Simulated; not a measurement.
Crystal: RhO2, fluorite type, 3 atoms in the cell.

Theory: r²SCAN, plane waves, PAW datasets (generated soft set 1) in a development build.

Cutoff 500 eV; k-mesh 12×12×12 Γ-centred; Fermi–Dirac smearing of 0.1 eV; no spin polarisation.

What equilibrium volume, lattice constant and bulk modulus does this give?

V₀ = 9.606 Å³/atom (a₀ = 4.867 Å), B₀ = 282 GPa, B₀′ = 4.77. The points behind the fit:

```csv
V (Å³/atom),a (Å),E − E(min) (meV/atom),P (GPa)
9.075,4.7754,28.51,18.38
9.371,4.8268,4.98,7.43
9.667,4.8771,0.00,-1.76
9.963,4.9263,10.56,-9.44
10.259,4.9746,34.11,-15.88
```

The stress includes the program's correction for the finite plane-wave basis.

This cubic structure is a model: it isn't the usual form of the substance at ambient conditions, and such phases are metastable or hypothetical. Spin polarisation is left out, and a magnetic state may lie lower.
